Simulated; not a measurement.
## Property card for HfTi₂O₆

Computed with an electronic-structure code, DFT PBE, scalar-relativistic, plane waves, PAW.

Cutoff 420 eV; k points 12×12×4 on the computed 9-atom cell (Γ-centred); Gaussian smearing, width 0.02 eV; no spin polarisation.

The structure is relaxed at this level of theory with its symmetry kept, and needn't be the ground state of this composition.

```
Hf Ti O
1.0
     3.51279    0.00000    0.00000
    -1.75639    3.04217    0.00000
     0.00000    0.00000    8.39608
Hf Ti O
1 2 6
Direct
  0.00000 0.00000 0.00000
  0.66667 0.33333 0.34373
  0.33333 0.66667 0.65627
  0.33333 0.66667 0.42032
  0.00000 0.00000 0.73390
  0.66667 0.33333 0.09207
  0.66667 0.33333 0.57968
  0.33333 0.66667 0.90793
  0.00000 0.00000 0.26610
```

(1) Formation energy from the elements' standard states (uncorrected)?

(2) Kohn–Sham band gap?

(3) Orbital (Löwdin) character of the top 1 eV of the valence band?

(4) Orbital (Löwdin) character of the lowest 1 eV of the conduction band?

(5) Bader charge by site (e)?

Spin-orbit coupling is left out, which matters for the bands of heavy elements.

A magnetic start lost its moments in a first run, so spin was left out; other magnetic orders weren't tried.

Results:

(1) -2.937 eV/atom.

(2) 1.53 eV.

(3) O 2p 91 %.

(4) Ti 3d 89 %, O 2p 9 %.

(5) Hf (1 in the cell) 2.67, Ti (2 in the cell) 2.27, O (2 in the cell) -1.12, O (2 in the cell) -1.18, O (2 in the cell) -1.30.

The cell was found from a structure generator's guess, not taken from experiment. Kohn–Sham gaps at this level usually fall short of measured ones. Löwdin shares on free-atom orbitals overweight diffuse shells in the empty bands.

Wall-clock times with 9 atoms in the input, where recorded: PBE cell relaxation, 1.9 min; PBE single point (2 runs), 65 s to 5.8 min each. They ran on one thread of Intel Xeon at 2.5 GHz (Skylake/Cascade Lake). Launch command: `dft run input.yaml --threads 1 --pin off --max-ram 2560MiB --backend cpu --events-out ev --progress --plain --runs-dir out`. This isn't a like-for-like benchmark. The hosts were shared with other jobs. The program was a development build.
